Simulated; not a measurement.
Method: DFT PBE, scalar-relativistic, plane waves, PAW. Cutoff 420 eV, Γ-centred meshes of about 0.25 Å⁻¹ or finer for metals and 0.3 Å⁻¹ for insulators (2π included), Gaussian smearing. No spin polarisation.

Relaxed structures of MgIr4C3, with energies over the first row. Coordination counts C atoms around Ir and Mg (those within 1.25 times the shortest such distance or 1.15 times the sum of covalent radii, 1.27 where that leaves under three; a plus sign parts nearer from farther groups; the shortest distance is added where it exceeds 1.18 times the sum of covalent radii; a slash parts the counts of unlike sites).

| # | form | sites | V (Å³/atom) | coordination | ΔE (meV/atom) |
| --- | --- | --- | --- | --- | --- |
| 1 | P4mm | Mg 1b; Ir 4d; C 1a, 2c | 16.0 | Mg 4+4 from 3.3 Å, Ir 3 | 0 |
| 2 | P-6m2 | Mg 1e; Ir 2g, 2g; C 1f, 2h | 12.4 | Mg 6 from 3.7 Å, Ir 3/3+3 | 41 |
| 3 | I4/mmm | Mg 2b; Ir 8i; C 4d, 2a | 16.1 | Mg 2+8 from 3.0 Å, Ir 3 | 70 |
| 4 | P4/mmm | Mg 1b; Ir 4i; C 1a, 2h | 11.8 | Mg 8+2 from 2.8 Å, Ir 4 | 110 |

A further structure, relaxed alike:

```
Mg Ir C
1.0
     3.55548    2.05276    2.50636
    -3.55548    2.05276    2.50636
     0.00000   -4.10551    2.50636
Mg Ir C
1 4 3
Cartesian
  0.0000 0.0000 2.2665
  -2.1091 1.2177 2.4734
  0.0000 -2.4354 2.4734
  2.1091 1.2177 2.4734
  0.0000 0.0000 4.8564
  1.6426 -0.9483 5.5403
  0.0000 1.8967 5.5403
  -1.6426 -0.9483 5.5403
```

**Question.** Place it among the others.

**Answer.** It is the highest, 139 meV/atom above row 1, with space group R3m (No. 160) and 13.7 Å³/atom. Counting C atoms around Ir and Mg, this cell has Mg 3 from 2.8 Å, Ir 3 and row 1 has Mg 4+4 from 3.3 Å, Ir 3. Mg is surrounded by 4 Ir at 2.44–2.59 Å, 3 C at 2.81 Å and 3 Ir at 2.84 Å; around Ir on a site of symmetry m lie 3 C at 1.96–2.07 Å, 1 Mg at 2.44 Å and 1 Mg at 2.84 Å; Ir on a site of symmetry 3m has 3 C at 2.02 Å and 1 Mg at 2.59 Å; C has 4 Ir at 1.96–2.07 Å and 1 Mg at 2.81 Å.

Even the lowest cell shown lies +0.56 eV/atom against the elements' standard structures at this level. For metals, differences of a few meV/atom aren't resolved. Spin–orbit coupling, which can matter for Ir, is left out. Trial moments fell under 0.15 μB along the way in P4mm, P-6m2, I4/mmm, P4/mmm and R3m; another start might hold them. With atoms moved at random, row 1 came back. Row 2, row 3, row 4 and the further cell had no clear such test and can be saddle points. Some structure types and database cells were kept out of the candidates from the start, so a known form may be missing.

Wall-clock times, where recorded: PBE single point (5 runs, 8 atoms), 13 to 41 s each on one thread; PBE cell relaxation (5 runs, 8 atoms), 76 s to 2.7 min each on one thread; PBE phonon run, 5.4 min on 3 threads. They ran on Intel Xeon Platinum 8488C (Sapphire Rapids). Launch command of the longest: `dft run input.yaml --threads 3 --pin off --max-ram 7680MiB --backend cpu --events-out ev --progress --plain --runs-dir out`. The times give a sense of scale, and aren't a controlled comparison. The hosts were shared with other jobs. The program was a development build.
